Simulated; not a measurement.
Computed with DFT PBE, scalar-relativistic, plane waves, PAW, and for the lanthanide a 4f-in-core norm-conserving potential. Cutoff 690 eV, Γ-centred meshes of about 0.25 Å⁻¹ or finer for metals and 0.3 Å⁻¹ for insulators (2π included), Gaussian smearing. No spin polarisation.

All energies are static (0 K, no zero-point motion).

Compare these two cells of TmGa3Hg3As2N4, each relaxed at this level.

A.

Space group P3m1 (No. 156). a = 6.562 Å, b = 6.562 Å, c = 10.486 Å, α = 90.00°, β = 90.00°, γ = 120.00°
```
atom  site  symmetry       x       y       z
  Tm    1a       3m. 0.0000  0.0000  0.0522
  Ga    3d       .m. 0.9961  0.4981  0.9694
  Hg    3d       .m. 0.5004  0.0008  0.4742
  As    1b       3m. 0.3333  0.6667  0.6374
  As    1c       3m. 0.6667  0.3333  0.3080
   N    3d       .m. 0.8301  0.6603  0.9748
   N    1b       3m. 0.3333  0.6667  0.9772
```

B.

Space group Cm (No. 8). a = 11.261 Å, b = 3.493 Å, c = 11.886 Å, α = 90.00°, β = 98.08°, γ = 90.00°
```csv
atom,site,symmetry,x,y,z
Tm,2a,m,0.0860,0.5000,0.9117
Ga,2a,m,0.3237,0.0000,0.0414
Ga,2a,m,0.0629,0.0000,0.1560
Ga,2a,m,0.2917,0.5000,0.2535
Hg,2a,m,0.0926,0.0000,0.6836
Hg,2a,m,0.3299,0.5000,0.7839
Hg,2a,m,0.0951,0.5000,0.4331
As,2a,m,0.3082,0.5000,0.5499
As,2a,m,0.3667,0.0000,0.4077
N,2a,m,0.3963,0.0000,0.9053
N,2a,m,0.1458,0.0000,0.0163
N,2a,m,0.3821,0.5000,0.1259
N,2a,m,0.1188,0.5000,0.2317
```

Task: Which is lower in energy, and by how much?

Result: They are level within the accuracy (4 meV/atom apart, with B the lower in these runs). A has space group P3m1 (No. 156), 30.1 Å³/atom and a gap of 1.39 eV on its mesh; B has space group Cm (No. 8), 17.8 Å³/atom and no gap. Counting As or N atoms around Ga, Hg and Tm (for each partner element, those within 1.25 times its shortest distance or 1.15 times the sum of covalent radii, where it is the nearest in units of that sum or under 1.3; a plus sign parts groups by distance over the sum of covalent radii; the shortest distance is added where it exceeds 1.18 times the sum of covalent radii; a slash parts the counts of unlike sites), A has Tm 3, Ga 3, Hg 2 and B has Tm 3, Ga 4, Hg 2+1/3/3 from 3.4 Å. B holds As–As chains (shortest 2.58 Å); in A the shortest As–As distance is 5.13 Å. Both come from trial cells of a structure search, whose lowest cell (P1, 20.5 Å³/atom) lies 25 meV/atom below the lower of the two.

The k mesh leaves some 4 meV/atom of noise in the energy of each metallic cell. Weakly bound directions are ill-defined at this level, which has no dispersion term (P3m1), and this can change margins and order among such cells. These runs have no spin–orbit coupling, which can matter for Hg. Kohn–Sham gaps at this level usually fall short of measured ones. The missing spin–orbit coupling can work the other way here. Cells relaxed within their symmetry can be saddle points. Some structure types and database cells were kept out of the candidates from the start, so a known form may be missing.

The lanthanide is trivalent by construction, without f bands, f moments or other valences.

Time and hardware: 3 of the runs behind this (PBE cell relaxation; inputs of 13 atoms) took 11 to 45 min of wall time each, on one thread of Intel Xeon 6975P-C (Granite Rapids). Launch command: `dft run input.yaml --threads 1 --pin off --max-ram 2816MiB --backend cpu --events-out ev --progress --plain --runs-dir out`. The hosts were shared with other jobs. The program was a development build.
